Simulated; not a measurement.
# Ge, fcc: geometry optimisation

Computed with DFT, r2SCAN, plane waves (500 eV) with PAW, scalar-relativistic. (PAW data from PBE, frozen cores regenerated.)

k-point mesh 13×13×13, Fermi-Dirac smearing 0.1 eV, no spin polarisation. Cell and atoms relax.

Starting structure:

```yaml
crystal:
  lattice:
    - [0.00000, 2.12674, 2.12674]
    - [2.12674, 0.00000, 2.12674]
    - [2.12674, 2.12674, 0.00000]
  atoms:
    - { symbol: Ge, position: [0.00000, 0.00000, 0.00000] }
```

Question: The pressure at the start is -0.9 GPa. By how much does the volume change?

Answer: From 19.24 to 18.95 Å³ per atom, -1.5 %. The final cell has a = 4.232 Å.

Question: How much energy does the relaxation gain?

Answer: 0.9 meV per atom.

Path of the relaxation (the plane waves are chosen anew near the end, which can shift the energy a little):

```tsv
step	E − E(final) (meV/atom)	V (Å³/atom)	P (GPa)	max force (eV/Å)
0	0.85	19.238	-0.95	0.000
1	-0.08	18.884	0.24	0.000
2	-0.10	18.955	-0.01	0.000
3	0.00	18.955	-0.01	0.000
```

The r2SCAN relaxation behind this needed 12 s of wall time on one thread of Intel Xeon Platinum 8259CL (Skylake/Cascade Lake). Command: `dft run input.yaml --threads 1 --pin off --max-ram 3584MiB --backend cpu --events-out ev --progress --plain --runs-dir out`. The host was shared, so the time is rough. The program was a development build.
